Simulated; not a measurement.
ZnIn₂O₄: start and end of a relaxation

The guess for ZnIn₂O₄ was proposed by analogy with related compounds (Imma, No. 74). Its size is a guess.

start.cif

```cif
data_structure
_symmetry_space_group_name_H-M 'Imma'
_symmetry_Int_Tables_number 74
_cell_length_a 6.4200
_cell_length_b 6.4200
_cell_length_c 9.0800
_cell_angle_alpha 90.000
_cell_angle_beta 90.000
_cell_angle_gamma 90.000
_cell_volume 374.24
loop_
_atom_site_label
_atom_site_type_symbol
_atom_site_symmetry_multiplicity
_atom_site_Wyckoff_symbol
_atom_site_fract_x
_atom_site_fract_y
_atom_site_fract_z
_atom_site_occupancy
Zn1 Zn 4 c 0.25000 0.25000 0.25000 1
In1 In 4 e 0.50000 0.75000 0.12500 1
In2 In 4 a 0.00000 0.50000 0.00000 1
O1 O 8 i 0.73000 0.25000 0.49000 1
O2 O 8 h 0.50000 0.02000 0.26000 1
```

Method: DFT PBE, scalar-relativistic, plane waves, PAW. Cutoff 420 eV, Gaussian smearing, Γ-centred meshes. Cell and atoms relax first on a coarse mesh, the cell is then made exact in the group found at 0.06 to 0.08 Å, and last on a converged mesh; the steps can't lower the symmetry of their start. No spin polarisation.

end.cif

```cif
data_structure
_symmetry_space_group_name_H-M 'Imma'
_symmetry_Int_Tables_number 74
_cell_length_a 6.3303
_cell_length_b 6.4597
_cell_length_c 8.9941
_cell_angle_alpha 90.000
_cell_angle_beta 90.000
_cell_angle_gamma 90.000
_cell_volume 367.79
loop_
_atom_site_label
_atom_site_type_symbol
_atom_site_symmetry_multiplicity
_atom_site_Wyckoff_symbol
_atom_site_fract_x
_atom_site_fract_y
_atom_site_fract_z
_atom_site_occupancy
Zn1 Zn 4 c 0.25000 0.25000 0.25000 1
In1 In 4 e 0.00000 0.25000 0.63121 1
In2 In 4 a 0.50000 0.00000 0.50000 1
O1 O 8 i 0.73473 0.25000 0.49078 1
O2 O 8 h 0.50000 0.02285 0.25816 1
```

The symmetry stays Imma (No. 74). The volume per atom shrinks by 1.7 %, from 13.4 to 13.1 Å³. The shortest distance goes from 2.12 Å (In–O) to 2.10 Å (In–O).

```yaml
Volume_per_atom: 13.14 Å³
Density: 6.48 g/cm³
Energy_over_the_elements: −1.454 eV/atom
Gap_on_the_8×8×8_mesh_of_the_14-atom_cell: 0.32 eV
```

The zero of energy is the elements' standard structures at the same level (O₂ as a molecule); no fitted shifts are applied.

The last run used Gaussian smearing of 0.02 eV. Small gaps are read on the mesh alone, and bands can cross between its points. A structure relaxed within its symmetry needn't be a true minimum. Another cell of the same search, in Fd-3m, lies 34 meV/atom lower, so this cell isn't the stable form at this level.

Cost: 3 of the runs behind this (PBE cell relaxation; inputs of 14 atoms) took 30 s to 5.1 min of wall time each, on one thread of Intel Xeon Platinum 8375C (Ice Lake). Launch command: `dft run input.yaml --threads 1 --pin off --max-ram 2560MiB --backend cpu --events-out ev --progress --plain --runs-dir out`. The hosts were shared, so the times are rough. The program was a development build.
